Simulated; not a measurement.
The system is MnSi.

```
Mn Si
1.0
     3.07218    0.00000    0.00000
     0.00000    3.07218    0.00000
     0.00000    0.00000    3.07218
Mn Si
1 1
Direct
  0.00000 0.00000 0.00000
  0.50000 0.50000 0.50000
```

The cell was built by a generator and needn't be a form met in nature.

- Program: an electronic-structure code
- Task: single point
- Functional: PBE
- Potentials or basis: all-electron LAPW, scalar-relativistic
- Cutoff: 207 eV (chosen from the basis error)
- Basis error allowed: 0.001 eV/atom
- k mesh: 9 × 9 × 9
- Occupations: fermi-dirac, width 0.05 eV
- Spin: collinear spin, ferromagnetic start
- Starting moments: [4.0, 0.0] μB

On this cell: pressure -30.6 GPa; largest force zero by symmetry; net moment 0.98 μB per cell; site moments Mn +1.12; Si -0.10 μB; band gap on the k mesh none (metal or under the smearing width).

The same run follows on a disturbed copy (atoms moved at random, drawn with an rms of 0.05 Å):

```
Mn Si
1.0
     3.07218    0.00000    0.00000
     0.00000    3.07218    0.00000
     0.00000    0.00000    3.07218
Mn Si
1 1
Direct
  0.99260 0.00075 0.00778
  0.48275 0.49254 0.49839
```

Problem. What changes?

Solution. The energy (extrapolated to zero smearing) moves by +0.5 meV/atom; pressure -30.6 GPa; largest force 0.038 eV/Å; net moment 0.97 μB per cell; site moments Mn +1.11; Si -0.10 μB; band gap on the k mesh none (metal or under the smearing width).

Forces in eV/Å, atoms in the order of the input:
```
Mn  -0.024 -0.020 -0.023
Si   0.024  0.020  0.023
```

Stress tensor (GPa, compression positive):
```
-30.58   0.07   0.09
  0.07 -30.56   0.07
  0.09   0.07 -30.57
```

Caveats: the moment fell far below its start of 4 μB, so a state of higher moment may lie lower in energy; the pressure on the cell as given is tens of GPa (some runs); the cell as given lies far from equilibrium (some runs).

Of two timed runs behind this (PBE single point; inputs of 2 atoms), the shorter took 39 s of wall time and the longer 6.3 min, on 2 threads of Arm Neoverse V2. Launch command: `dft run input.yaml --threads 2 --pin off --max-ram 6144MiB --backend cpu --events-out ev --progress --plain --runs-dir out`. The hosts were shared, so the times are rough. The program was a development build.
